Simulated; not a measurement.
Theory: DFT PBE, scalar-relativistic, plane waves, PAW. Settings: cutoff 420 eV, Γ-centred meshes spaced at most about 0.3 Å⁻¹ (2π included), Gaussian smearing. No spin polarisation.

These are static total energies at zero pressure.

Two forms of Mg₃ZnTe₄ were relaxed alike.

A.

```
CELL_PARAMETERS angstrom
4.53752 0.00000 0.00000
-2.26876 3.92961 0.00000
0.00000 0.00000 14.91083
ATOMIC_POSITIONS crystal
Mg 0.66667 0.33333 0.00492
Mg 0.66667 0.33333 0.49544
Mg 0.00000 0.00000 0.75029
Zn 0.00000 0.00000 0.25038
Te 0.66667 0.33333 0.19476
Te 0.66667 0.33333 0.68450
Te 0.00000 0.00000 0.43050
Te 0.00000 0.00000 0.93922
```

B.

```
CELL_PARAMETERS angstrom
6.42900 0.00000 0.00000
0.00000 6.42900 0.00000
0.00000 0.00000 6.42900
ATOMIC_POSITIONS crystal
Mg 0.50000 0.00000 0.00000
Mg 0.00000 0.00000 0.50000
Mg 0.00000 0.50000 0.00000
Zn 0.50000 0.50000 0.50000
Te 0.25727 0.74273 0.25727
Te 0.25727 0.25727 0.74273
Te 0.74273 0.74273 0.74273
Te 0.74273 0.25727 0.25727
```

**Question.** Which form is favoured at zero pressure, and by what margin per atom?

**Answer.** They are level within the accuracy (2 meV/atom apart, with B the lower in these runs). A has Mg and Zn ordered on wurtzite sites, space group P3m1 (No. 156), 33.2 Å³/atom and a gap of 1.48 eV on its mesh; B has Mg and Zn ordered on zinc blende sites, space group P-43m (No. 215), 33.2 Å³/atom and a gap of 1.81 eV. Counting Te atoms around Mg and Zn (those within 1.25 times the shortest such distance or 1.15 times the sum of covalent radii, 1.27 where that leaves under three), A and B both have Mg 4, Zn 4. Both come from invented guesses. Shaken at random and relaxed again, A came back. Shaken at random and relaxed again, B came back. Checks on A: no imaginary mode on a 2×2×1 q mesh. Checks on B: no imaginary mode at Γ (other wave vectors untested).

These runs have no spin–orbit coupling, which can matter for Te. Kohn–Sham gaps at this level usually fall short of measured ones. The missing spin–orbit coupling can work the other way here.
